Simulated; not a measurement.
Predict the output of the script below (the DFT code, driven from Python).

The script, `run_prototypes.py`:
```python
"""Relaxed energies of ScGa3 in several structure types."""

import warnings

import dft as az
import numpy as np
import spglib

CUTOFF_EV = 500
KSPACING = 0.14
OCCUPATIONS = "cold"
WIDTH_EV = 0.1


def reo3(A, B, a):
    return (
        az.Lattice.cubic(a)
        .space_group(221)
        .atom(A, (0, 0, 0))
        .atom(B, (0.5, 0, 0))
    )


def cu3au(a_site, b_site, a):
    return (
        az.Lattice.cubic(a)
        .space_group(221)
        .atom(a_site, (0, 0, 0))
        .atom(b_site, (0, 0.5, 0.5))
    )


def fe3al(first, second, a):
    return (
        az.Lattice.fcc(a)
        .space_group(225)
        .atom(first, (0, 0, 0))
        .atom(second, (0.5, 0.5, 0.5))
        .atom(second, (0.25, 0.25, 0.25))
        .primitive()
    )


def solve(name, crystal):
    calc = (
        crystal.calculation()
        .functional(az.Functional.PBESOL)
        .basis(CUTOFF_EV)
        .kpoints(spacing=KSPACING)
        .occupations(OCCUPATIONS, width=WIDTH_EV)
        .stress()
        .band_table()
    )
    calc = calc.relax(force_tolerance=0.03, cell=True)
    return calc.run()


def space_group(outcome):
    sites = outcome.report["lattice"]["sites"]
    kinds = sorted({site["symbol"] for site in sites})
    cell = (outcome.lattice.cell_ang, [site["position_frac"] for site in sites], [kinds.index(site["symbol"]) for site in sites])
    return spglib.get_spacegroup(cell, symprec=0.01)


def pressure_gpa(outcome):
    return float(np.trace(outcome.report["stress_gpa"]) / 3)

# a is a first guess in angstrom
warnings.simplefilter("ignore", az.DeckWarning)

phases = {}
phases["ReO3"] = reo3("Sc", "Ga", 4.47)
phases["Cu3Au"] = cu3au("Sc", "Ga", 4.09)
phases["Fe3Al"] = fe3al("Sc", "Ga", 6.5)

done = {}
for name, crystal in phases.items():
    try:
        done[name] = solve(name, crystal)
    except az.NonConvergedError as error:
        print(name, "did not converge:", str(error)[:120])

energy = {name: o.report["energy_sigma0_ev"] / len(o.lattice.sites) for name, o in done.items()}
lowest = min(energy.values())
rows = [(name, len(o.lattice.sites), 1000 * (energy[name] - lowest), space_group(o), pressure_gpa(o)) for name, o in done.items()]
rows.sort(key=lambda row: row[2])
print("| phase | atoms | dE (meV/atom) | space group | P (GPa) |")
print("| --- | --- | --- | --- | --- |")
for row in rows:
    print(f"| {row[0]} | {row[1]:d} | {row[2]:.1f} | {row[3]} | {row[4]:.2f} |")
```

```console
$ python run_prototypes.py
| phase | atoms | dE (meV/atom) | space group | P (GPa) |
| --- | --- | --- | --- | --- |
| Cu3Au | 4 | 0.0 | Pm-3m (221) | -0.01 |
| Fe3Al | 4 | 353.8 | Fm-3m (225) | 0.01 |
| ReO3 | 4 | 1462.0 | Pm-3m (221) | 0.02 |
```

Notes:
- Pressure is positive in compression.
- The cells are built on prototypes, so most aren't the phase found in nature. Rows bear the name of their start, and a relaxation keeps or raises the symmetry. Differences under 10 to 15 meV an atom lie within the error of mesh and functional.
- It ran for 4.4 min on 1 thread of Arm Neoverse V1, on a shared host, peak memory 0.65 GiB.
